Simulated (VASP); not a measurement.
## VASP 6.6.1 run: AlP

INCAR

```
IBRION = -1
LREAL = .FALSE.
LWAVE = .FALSE.
SIGMA = 0.02
NSW = 0
EDIFF = 1E-7
NELM = 76
NBANDS = 6
PREC = Accurate
LCHARG = .FALSE.
ENCUT = 520
LASPH = .TRUE.
ISIF = 2
ISMEAR = -1
GGA = PE
```

KPOINTS

```
KPOINTS created by Atomic Simulation Environment
0
Gamma
12 12 12
0 0 0
```

POSCAR

```
Al P
 1.0000000000000000
     0.0242094445000000    2.7396351161000001    2.7396351161000001
     2.7396351161000001    0.0242094445000000    2.7396351161000001
     2.7396351161000001    2.7396351161000001    0.0242094445000000
 Al  P
   1   1
Cartesian
  0.0035792408960204  0.0035792408960204  0.0035792408960204
  1.3722906782789797  1.3722906782789797  1.3722906782789799
```

The recommended PBE PAW datasets give the neutral cell 8 valence electrons.

Command

```
mpirun -np 1 vasp_std
```

Task: How does this run end, and what does it give?

Result: It converged. Results: gap between bands v and c on the k mesh 1.53 eV; least direct gap on the k mesh 3.27 eV; pressure 2.4 GPa. Band v is the last that the valence electrons fill when counted band by band, and c is the next.

OSZICAR

```
N       E                     dE             d eps       ncg     rms          rms(c)
DAV:   1     0.179525123021E+02    0.17953E+02   -0.31749E+03  2322   0.101E+03
DAV:   2    -0.975392050578E+01   -0.27706E+02   -0.26629E+02  3042   0.125E+02
DAV:   3    -0.107109390076E+02   -0.95702E+00   -0.93635E+00  2844   0.295E+01
DAV:   4    -0.107188310040E+02   -0.78920E-02   -0.78920E-02  3822   0.273E+00
DAV:   5    -0.107188633933E+02   -0.32389E-04   -0.32389E-04  3258   0.127E-01    0.453E+00
DAV:   6    -0.104109881622E+02    0.30788E+00   -0.73439E-01  2364   0.534E+00    0.298E+00
DAV:   7    -0.103669105517E+02    0.44078E-01   -0.23409E-01  3108   0.318E+00    0.143E+00
DAV:   8    -0.103671360685E+02   -0.22552E-03   -0.14360E-02  2730   0.106E+00    0.214E-01
DAV:   9    -0.103671636089E+02   -0.27540E-04   -0.42800E-04  3486   0.208E-01    0.108E-01
DAV:  10    -0.103673371429E+02   -0.17353E-03   -0.24784E-04  2688   0.153E-01    0.138E-02
DAV:  11    -0.103673386778E+02   -0.15349E-05   -0.10237E-05  3816   0.261E-02    0.704E-03
DAV:  12    -0.103673401595E+02   -0.14817E-05   -0.19106E-06  2802   0.145E-02    0.135E-03
DAV:  13    -0.103673403479E+02   -0.18848E-06   -0.13279E-07  3612   0.342E-03    0.113E-03
DAV:  14    -0.103673403276E+02    0.20298E-07   -0.15080E-08  1626   0.116E-03
   1 F= -.10367340E+02 E0= -.10367340E+02  d E =-.208551E-11
```

On sound settings PBE gives a gap of 1.53 eV on its mesh and a pressure of 2.4 GPa for the intended cell.

The VASP run behind this (2 atoms in its input) needed 49 s on one MPI rank of Intel Xeon Platinum 8488C. The host was shared, so the time is rough.
